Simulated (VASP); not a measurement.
# Settings for SiC: RPA pressure from two volumes

SiC, F-43m (no. 216), 2 atoms in the cell. PBE, RPA total energies; PAW potentials Si_GW, C_GW (PBE set). VASP 6.6.1.

Wanted: RPA pressure within 0.3 GPa.

Volumes (share of the given one): 0.97, 1.03; Procedure: DFT and exact exchange, then all-in-one ACFDT.

The series start from Plane-wave cutoff ENCUT (eV): 500; k mesh of the correlation step: 3x3x3; k mesh of the exchange step: 6x6x6; Frequency points NOMEGA: 12; Long-wave limit: ESF_SPLINES = T; Share of all bands kept (NBANDSEXACT over plane waves): 1; KPAR in the correlation step: 1; FFT grid for exchange (PRECFOCK): Normal. Each series keeps the choices made before it, and each single choice may use up half of a tolerance. Times cover all steps of a run.

## Plane-wave cutoff ENCUT (eV)

| Plane-wave cutoff ENCUT (eV) | RPA pressure (GPa) | Time (s) |
|---|---|---|
| 300 | 4.63 | 39 |
| 400 | 2.11 | 53 |
| 500 | 1.53 | 104 |
| 600 (reference) | 1.54 | 171 |

Chosen: 500, the loosest value from which every tighter one stays within half of the tolerance.

## k mesh of the correlation step

| k mesh of the correlation step | RPA pressure (GPa) |
|---|---|
| 2x2x2 | 0.51 |
| 3x3x3 | 1.53 |
| 4x4x4 (reference) | 1.56 |

Chosen: 3x3x3.

## k mesh of the exchange step

| k mesh of the exchange step | RPA pressure (GPa) | Time (s) |
|---|---|---|
| 2x2x2 | 10.83 | 67 |
| 4x4x4 | 1.88 | 73 |
| 6x6x6 | 1.53 | 104 |
| 8x8x8 | 1.53 | 154 |
| 10x10x10 (reference) | 1.52 | 302 |

Chosen: 6x6x6.

## Frequency points NOMEGA

| Frequency points NOMEGA | RPA pressure (GPa) |
|---|---|
| 4 | 1.19 |
| 6 | 1.53 |
| 8 | 1.53 |
| 12 | 1.53 |
| 16 (reference) | 1.53 |

Chosen: 6.

## Long-wave limit

| Long-wave limit | RPA pressure (GPa) | Time (s) |
|---|---|---|
| ESF_SPLINES = T | 1.53 | 69 |
| LOPTICS = T | 1.87 | 65 |
| left out | 1.85 | 64 |

Chosen: ESF_SPLINES = T; no other choice that stays within half of the tolerance saves 30 % of the time.

## Share of all bands kept (NBANDSEXACT over plane waves)

| Share of all bands kept (NBANDSEXACT over plane waves) | RPA pressure (GPa) | Time (s) |
|---|---|---|
| 0.15 | 16.68 | 48 |
| 0.3 | 3.02 | 51 |
| 0.5 | 0.49 | 59 |
| 0.7 | 1.56 | 62 |
| 1 (reference) | 1.53 | 69 |

Chosen: 0.7.

## KPAR in the correlation step

| KPAR in the correlation step | RPA pressure (GPa) |
|---|---|
| 1 | 1.56 |
| 2 | 1.55 |
| 4 | 1.55 |
| 8 | 1.55 |

Chosen: 1.

## FFT grid for exchange (PRECFOCK)

| FFT grid for exchange (PRECFOCK) | RPA pressure (GPa) | Time (s) |
|---|---|---|
| Normal | 1.56 | 62 |
| Fast | 1.54 | 45 |

Chosen: Normal.

## All choices together

| Input | RPA pressure (GPa) | Time (s) |
|---|---|---|
| separate steps on meshes that don't match, 32 bands: a meaningless result (naive) | -14775.82 | 66 |
| chosen settings | 1.56 | 62 |
| reference settings throughout | 1.58 | 849 |

The tolerance is met.

## The input

INCAR.step1:
```
  ALGO = Normal
  EDIFF = 1E-8
  ENCUT = 500
  GGA = PE
  ISMEAR = 0
  KPAR = 8
  LASPH = True
  LCHARG = False
  LREAL = False
  LWAVE = True
  PREC = Accurate
  SIGMA = 0.05
```

INCAR.step2, as INCAR.step1 but for:
```
- ALGO = Normal
- LWAVE = True
+ AEXX = 1.0
+ AGGAC = 0.0
+ ALDAC = 0.0
+ ALGO = Eigenval
+ HFRCUT = -1
+ LHFCALC = True
+ LWAVE = False
+ NELM = 1
+ PRECFOCK = Normal
```

INCAR.step3:
```
  ALGO = ACFDT
  EDIFF = 1E-8
  ENCUT = 500
  ESF_SPLINES = True
  GGA = PE
  ISMEAR = 0
  LASPH = True
  LCHARG = False
  LREAL = False
  LWAVE = False
  NBANDSEXACT = 372
  NOMEGA = 6
  PREC = Accurate
  PRECFOCK = Normal
  SIGMA = 0.05
```

INCAR.step6, as INCAR.step3 but for:
```
- NBANDSEXACT = 372
+ NBANDSEXACT = 388
```

KPOINTS.step1:
```
Automatic mesh
0
Gamma
  6 6 6
  0 0 0
```

KPOINTS.step3:
```
Automatic mesh
0
Gamma
  3 3 3
  0 0 0
```

POSCAR.step1:
```
SiC
1.0
    0.0000000000      2.1569883941      2.1569883941
    2.1569883941      0.0000000000      2.1569883941
    2.1569883941      2.1569883941      0.0000000000
Si C
1 1
Direct
    0.0000000000      0.0000000000      0.0000000000
    0.7500000000      0.7500000000      0.7500000000
```

POSCAR.step4:
```
SiC
1.0
    0.0000000000      2.2005756606      2.2005756606
    2.2005756606      0.0000000000      2.2005756606
    2.2005756606      2.2005756606      0.0000000000
Si C
1 1
Direct
    0.0000000000      0.0000000000      0.0000000000
    0.7500000000      0.7500000000      0.7500000000
```

Commands (each step's output is kept before the next begins):
```
cat potpaw_PBE.64/Si_GW/POTCAR potpaw_PBE.64/C_GW/POTCAR > POTCAR
cp INCAR.step1 INCAR
cp KPOINTS.step1 KPOINTS
cp POSCAR.step1 POSCAR
mpirun -np 8 vasp_std > vasp.out
cp INCAR.step2 INCAR
mpirun -np 8 vasp_std > vasp.out
rm WAVECAR CHG
cp INCAR.step3 INCAR
cp KPOINTS.step3 KPOINTS
mpirun -np 8 vasp_std > vasp.out
rm WAVECAR CHG
cp INCAR.step1 INCAR
cp KPOINTS.step1 KPOINTS
cp POSCAR.step4 POSCAR
mpirun -np 8 vasp_std > vasp.out
cp INCAR.step2 INCAR
mpirun -np 8 vasp_std > vasp.out
rm WAVECAR CHG
cp INCAR.step6 INCAR
cp KPOINTS.step3 KPOINTS
mpirun -np 8 vasp_std > vasp.out
```

The chosen input took VASP 6.6.1 62 s on 8 cores (Intel Xeon Platinum 8488C (Sapphire Rapids)), a shared host.

## An input that fails: NBANDS set without orbitals

It runs to its end, but against the unchanged starting input it is off by 120.97 GPa in the RPA pressure.

Changes against the starting input:
```
(steps 3 and 6)
+ NBANDS = 32
```
